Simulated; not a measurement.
**Energy ranking of Ca3H structures**

Level of theory: DFT PBE, scalar-relativistic, plane waves, PAW. Settings: cutoff 420 eV, Γ-centred meshes spaced at most about 0.3 Å⁻¹, and about 0.25 Å⁻¹ or finer for metals (2π included), Gaussian smearing. No spin polarisation.

Energies over the elements count from the elements' standard structures at the same level (H₂ as a molecule), with no fitted energy shifts.

All energies are static (0 K, no zero-point motion). Only the structures computed here compete, so a lower one can exist. With hydrogen, zero-point motion can shift formation energies by some tens of meV/atom.

Invented guesses were relaxed alike, and ends that match in structure were merged. ΔE counts from the first row. Coordination counts Ca atoms around H (those within 1.25 times the shortest such distance or 1.15 times the sum of covalent radii; a plus sign parts nearer from farther groups; the shortest distance is added where it is long for a bond). The ends were matched against large subsets of the Crystallography Open Database and the Materials Project, so a missing match doesn't prove that a structure is unreported.

```json
{"#": "1", "reached from": "Na3As type (P6_3/mmc)", "type and space group": "P6_3/mmc (No. 194)", "atoms": "8", "Å³/atom": "34.6", "coordination": "H 2", "ΔE (meV/atom)": "0", "gap on mesh (eV)": "0.00", "in databases": "no match"}
{"#": "2", "reached from": "TiAl3 (D0_22) type (I4/mmm)", "type and space group": "TiAl3 (D0_22), I4/mmm (No. 139)", "atoms": "4", "Å³/atom": "34.3", "coordination": "H 4+8 from 3.4 Å", "ΔE (meV/atom)": "358", "gap on mesh (eV)": "0.00", "in databases": "no match"}
{"#": "3", "reached from": "TmPt3 type (Pm-3m)", "type and space group": "Cu3Au (L1_2), Pm-3m (No. 221)", "atoms": "4", "Å³/atom": "34.3", "coordination": "H 12 from 3.6 Å", "ΔE (meV/atom)": "401", "gap on mesh (eV)": "0.00", "in databases": "no match"}
{"#": "4", "reached from": "random cell", "type and space group": "BiF3 (D0_3), Fm-3m (No. 225)", "atoms": "4", "Å³/atom": "35.7", "coordination": "H 8+6 from 3.6 Å", "ΔE (meV/atom)": "471", "gap on mesh (eV)": "0.00", "in databases": "no match"}
```

The lowest: Space group P6_3/mmc (No. 194), hexagonal, a = 6.285 Å, c = 8.101 Å. Ca on a site of symmetry -6m2 has 3 H at 3.63 Å and 14 Ca at 4.05–4.17 Å; around Ca on a site of symmetry 3m lie 1 H at 2.06 Å, 3 Ca at 3.63 Å, 8 Ca at 3.98–4.17 Å and 3 H at 4.14 Å; H is surrounded by 2 Ca at 2.06 Å and 3 Ca at 3.63 Å. Its energy over the elements is +0.09 eV/atom. A positive value: parting into the elements would lower its energy. An observed structure of this formula, if there is one, may be missing.

```cif
data_structure
_symmetry_space_group_name_H-M 'P 1'
_symmetry_Int_Tables_number 1
_cell_length_a 6.2851
_cell_length_b 6.2851
_cell_length_c 8.1007
_cell_angle_alpha 90.000
_cell_angle_beta 90.000
_cell_angle_gamma 120.000
_cell_volume 277.12
loop_
_atom_site_label
_atom_site_type_symbol
_atom_site_fract_x
_atom_site_fract_y
_atom_site_fract_z
_atom_site_occupancy
Ca1 Ca 0.00000 0.00000 0.25000 1
Ca2 Ca 0.00000 0.00000 0.75000 1
Ca3 Ca 0.33333 0.66667 0.50424 1
Ca4 Ca 0.66667 0.33333 0.00424 1
Ca5 Ca 0.33333 0.66667 0.99576 1
Ca6 Ca 0.66667 0.33333 0.49576 1
H1 H 0.33333 0.66667 0.25000 1
H2 H 0.66667 0.33333 0.75000 1
```

The second: Space group I4/mmm (No. 139), tetragonal, a = 4.799 Å, c = 11.925 Å. Ca on a site of symmetry 4/mmm has 4 H at 3.39 Å and 8 Ca at 3.83 Å; Ca on a site of symmetry -4m2 has 4 Ca at 3.39 Å, 4 Ca at 3.83 Å and 4 H at 3.83 Å; around H lie 4 Ca at 3.39 Å and 8 Ca at 3.83 Å. Counting Ca atoms around H, the first has H 2 and the second has H 4+8 from 3.4 Å. Cells relaxed within their symmetry can be saddle points. Some types were kept out of the candidates beforehand, so the set may lack a known form.
